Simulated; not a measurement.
An ordered 4-atom cell of AlGaN2 on the zincblende lattice (R3m), relaxed with r2SCAN in a PAW code. Space group R3m (No. 160), trigonal; a = 3.135 Å, c = 15.360 Å in the conventional setting, 10.90 Å³ an atom. Around Al lie 4 N at 1.88–1.91 Å; around Ga lie 4 N at 1.93–1.96 Å; around N lie 3 Al at 1.91 Å and 1 Ga at 1.96 Å; around N lie 1 Al at 1.88 Å and 3 Ga at 1.93 Å.

The axes x, y and z are those of this cell:
```yaml
crystal:
  lattice:
    - [1.56772, 0.90513, 5.12016]
    - [-1.56772, 0.90513, 5.12016]
    - [0.00000, -1.81025, 5.12016]
  atoms:
    - { symbol: Al, position: [0.00026, 0.00026, 0.00026] }
    - { symbol: Ga, position: [0.49980, 0.49980, 0.49980] }
    - { symbol: N, position: [0.37234, 0.37234, 0.37234] }
    - { symbol: N, position: [0.87760, 0.87760, 0.87760] }
```

Unstrained: PBE gives a direct gap of 2.713 eV at Γ. The r2SCAN gap is direct at Γ: 3.214 eV. With HSE06 the gap is 4.008 eV and direct, at Γ. Meshes: PBE 10×10×10, r2SCAN 10×10×10, HSE06 6×6×6. Strains are changes of length per length. After each strain the atoms were relaxed again with r2SCAN within the symmetry that the strain leaves, so tilts or polar shifts that break it weren't tested; points keep the names that they have in the unstrained zone. Simulation only: spin-unpolarised, and no claim that this is the phase found in nature.

Q: Estimate what uniaxial +2.91 % along z, other directions held does to the gap.

A: PBE: the gap goes from 2.713 to 2.410 eV (-0.303 eV); with r2SCAN the top three valence levels at Γ, grouped 2+1 from the top over 179 meV, become 2+1 over 389 meV. r2SCAN: the gap goes from 3.214 to 2.898 eV (-0.316 eV). HSE06: the gap goes from 4.008 to 3.676 eV (-0.332 eV). The r2SCAN energy rises by 12.2 meV an atom.

Q: For epitaxial -0.75 % in the xy plane, how far does the free direction move, and what happens to the gap?

A: The normal strain at zero normal stress is +0.29 %, 0.39 of the in-plane strain with the sign turned. PBE: the gap goes from 2.713 to 2.762 eV (+0.049 eV); with r2SCAN the top three valence levels at Γ, grouped 2+1 from the top over 179 meV, become 2+1 over 276 meV. r2SCAN: the gap goes from 3.214 to 3.267 eV (+0.053 eV). HSE06: the gap goes from 4.008 to 4.069 eV (+0.061 eV).

The splittings at Γ are without spin-orbit coupling, which regroups them where it is of like size or larger.

Cost: 12 timed runs behind this (inputs of 4 atoms) took 2.7 s to 2.4 min of wall time each (median 21 s), on 2 to 4 threads (processor not recorded). Of these: PBE single point (2 runs), 2.7 to 2.9 s each on 4 threads; r2SCAN single point (3 runs), 6.1 to 13 s each on 2 to 4 threads; PBE band structure, 8.4 s on 2 threads; r2SCAN relaxation, 29 s on 2 threads; PBE relaxation, 56 s on 2 threads; HSE06 single point (3 runs), 55 s to 2.4 min each on 2 to 4 threads. This isn't a like-for-like benchmark. The program was a development build.
